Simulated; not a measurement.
Method: DFT PBE, scalar-relativistic, plane waves, PAW. Settings: cutoff 420 eV, Γ-centred meshes spaced at most about 0.3 Å⁻¹, and about 0.25 Å⁻¹ or finer for metals (2π included), Gaussian smearing. No spin polarisation.

Temperature and zero-point effects are left out.

Compare these two cells of SbBr, each relaxed at this level.

A.

```
Sb Br
1.0
     3.78120    0.00000    0.00000
     0.00000    3.78120    0.00000
     0.00000    0.00000    3.78120
Sb Br
1 1
Direct
  0.50000 0.50000 0.50000
  0.00000 0.00000 0.00000
```

B.

```
Sb Br
1.0
     3.54272    0.00000    0.00000
    -1.77136    3.06809    0.00000
     0.00000    0.00000    5.54821
Sb Br
1 1
Direct
  0.00000 0.00000 0.00000
  0.00000 0.00000 0.50000
```

Question: Which is lower in energy, and by how much?

Answer: B is lower, by 0.40 eV/atom. A has the caesium chloride type, space group Pm-3m (No. 221), 27.0 Å³/atom and no gap on its mesh; B has space group P6/mmm (No. 191), 30.2 Å³/atom and no gap. Counting Br atoms around Sb (those within 1.25 times the shortest such distance or 1.15 times the sum of covalent radii, 1.27 where that leaves under three; the shortest distance is added where it exceeds 1.18 times the sum of covalent radii), A has Sb 8 from 3.3 Å and B has Sb 2. In A, around Sb lie 8 Br at 3.27 Å and 6 Sb at 3.78 Å; Br has 8 Sb at 3.27 Å and 6 Br at 3.78 Å. In B, Sb has 2 Br at 2.77 Å; around Br lie 2 Sb at 2.77 Å. Both come from invented guesses.

No dispersion correction is applied, so the spacing and binding between layers, chains or molecules are poorly described (P6/mmm), and this can change margins and order among such cells. Spin–orbit coupling, which can matter for Sb, is left out. Cells relaxed within their symmetry can be saddle points.
